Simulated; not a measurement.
AgF (CsCl type) from LDA to hybrids

All numbers come from an electronic-structure code. All values are calculated for a non-magnetic cell, which may be hypothetical.

Structure: AgF in the CsCl-type structure, at its r2SCAN minimum. The symmetry is Pm-3m (No. 221, cubic); a = 2.976 Å in the conventional setting, 13.17 Å³ an atom. Ag is surrounded by 8 F at 2.58 Å; F is surrounded by 8 Ag at 2.58 Å.

```yaml
crystal:
  lattice:
    - [2.97564, 0.00000, 0.00000]
    - [0.00000, 2.97564, 0.00000]
    - [0.00000, 0.00000, 2.97564]
  atoms:
    - { symbol: Ag, position: [0.00000, 0.00000, 0.00000] }
    - { symbol: F, position: [0.50000, 0.50000, 0.50000] }
```

Relaxed lattice by functional, symmetry kept:
```tsv
functional	k mesh	a (Å)	volume (Å³/atom)
PBE	10×10×10	3.035	13.98
r2SCAN	8×8×8	2.976	13.17
PBEsol	8×8×8	2.957	12.93
LDA	8×8×8	2.902	12.22
HSE06	6×6×6	3.015	13.70
```

Gaps on the r2SCAN cell, each the least over its mesh and the special points:
```json
{"level": "LDA", "k mesh": "8×8×8", "gap (eV)": "none (overlap 0.79)", "kind": "–", "edges": "–", "least direct gap (eV)": "–", "rough cost": "3 core-seconds"}
{"level": "PBE", "k mesh": "8×8×8", "gap (eV)": "none (overlap 0.56)", "kind": "–", "edges": "–", "least direct gap (eV)": "–", "rough cost": "4 core-seconds"}
{"level": "PBE+SOC", "k mesh": "8×8×8", "gap (eV)": "none (overlap 0.70)", "kind": "–", "edges": "–", "least direct gap (eV)": "–", "rough cost": "13 core-seconds"}
{"level": "r2SCAN", "k mesh": "8×8×8", "gap (eV)": "0.04", "kind": "indirect", "edges": "R → Γ", "least direct gap (eV)": "0.84", "rough cost": "7 core-seconds"}
{"level": "HSE06", "k mesh": "6×6×6", "gap (eV)": "1.33", "kind": "indirect", "edges": "R → Γ", "least direct gap (eV)": "2.29", "rough cost": "110 core-seconds"}
{"level": "HSE06+SOC", "k mesh": "6×6×6", "gap (eV)": "1.18", "kind": "indirect", "edges": "R → Γ", "least direct gap (eV)": "2.04", "rough cost": "7 core-minutes"}
```
All runs use a smearing of 0.02 eV.
Wave cutoffs: 420 eV, 500 eV (r2SCAN).
Costs come from shared machines and give only the order; PBE's includes the band path.

The HSE06 gap is indirect, 1.33 eV (R to Γ), below the direct gap of 2.29 eV at Γ. PBE+SOC gives no gap: the lowest nominally empty band dips 0.70 eV below the top of the last filled one (its bottom at Γ, the top at R), so the cell is a metal or semimetal at this level. Spin-orbit coupling changes the HSE06 gap by -0.15 eV, to 1.18 eV; at Γ the threefold valence level splits into a fourfold and a twofold level 0.34 eV apart, the twofold one on top.

For gaps to 0.1 eV, spin-orbit coupling (up to 0.26 eV here) has to be included. The levels disagree on the kind of gap: indirect with r2SCAN, HSE06, HSE06+SOC; no gap with LDA, PBE, PBE+SOC.

Only the levels marked +SOC include spin-orbit coupling.

The meshes of the hybrids are coarse, so their gaps aren't converged to the digits shown.
